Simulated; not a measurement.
Theory: DFT PBE, scalar-relativistic, plane waves, PAW. Settings: cutoff 420 eV, Γ-centred meshes spaced at most about 0.3 Å⁻¹, and about 0.25 Å⁻¹ or finer for metals (2π included), Gaussian smearing. No spin polarisation.

Each guess is relaxed in cell and atoms at zero pressure, on a coarse mesh first where it starts far from rest and then on a converged one. The steps can't lower the symmetry of the start, but it can rise. Energies are static (0 K, no zero-point motion).

Two unrelaxed guesses for GeF5:

Guess 1.

```
CELL_PARAMETERS angstrom
2.67883 1.54662 3.03704
-2.67883 1.54662 3.03704
0.00000 -3.09325 3.03704
ATOMIC_POSITIONS crystal
Ge 0.00000 0.00000 0.00000
F 0.00000 0.00000 0.50000
F 0.50000 0.00000 0.00000
F 0.00000 0.50000 0.00000
F 0.20858 0.20858 0.20858
F 0.79142 0.79142 0.79142
```

Guess 2.

```
CELL_PARAMETERS angstrom
4.40940 0.00000 0.00000
-2.20470 3.81865 0.00000
0.00000 0.00000 4.71955
ATOMIC_POSITIONS crystal
Ge 0.00000 0.00000 0.50000
F 0.50000 0.00000 0.00000
F 0.00000 0.50000 0.00000
F 0.50000 0.50000 0.00000
F 0.33333 0.66667 0.00000
F 0.66667 0.33333 0.00000
```

Question: Which guess leads to the lower structure, and by how much?

Answer: Guess 1 ends lower, by 1.43 eV/atom. Guess 1: R-3m at 12.6 Å³/atom → R-3m at 11.7 Å³/atom; Guess 2: P6/mmm at 13.2 Å³/atom → P6/mmm at 17.6 Å³/atom. Counting F atoms around Ge (those within 1.25 times the shortest such distance or 1.15 times the sum of covalent radii, 1.27 where that leaves under three; a plus sign parts nearer from farther groups; the shortest distance is added where it exceeds 1.18 times the sum of covalent radii), the end of guess 1 has Ge 6 and the end of guess 2 has Ge 12+12 from 3.5 Å. The end of guess 1 holds F–F pairs (shortest 1.42 Å); in the end of guess 2 the shortest F–F distance is 1.84 Å. End of guess 1. Conventional cell: a = 5.579 Å, c = 7.804 Å. Ge has 6 F at 2.07 Å; around F on a site of symmetry 2/m lie 2 Ge at 2.07 Å; around F on a site of symmetry 3m lies 1 F at 1.42 Å. End of guess 2. Conventional cell: a = 6.382 Å, c = 2.991 Å. Ge has 2 Ge at 2.99 Å; F on a site of symmetry mmm is surrounded by 2 F at 1.84 Å (long against covalent radii, as for large ions); F on a site of symmetry -6m2 is surrounded by 3 F at 1.84 Å (long against covalent radii, as for large ions).

Ends held by symmetry can be saddle points. Weakly bound directions are ill-defined at this level, which has no dispersion term (P6/mmm), and this can change margins and order among such cells. In R-3m, P6/mmm an odd number of electrons in the primitive cell allows no gap without spin; a larger cell or a magnetic state could open one. A magnetic state wasn't ruled out in cells without spin, among them R-3m, P6/mmm.
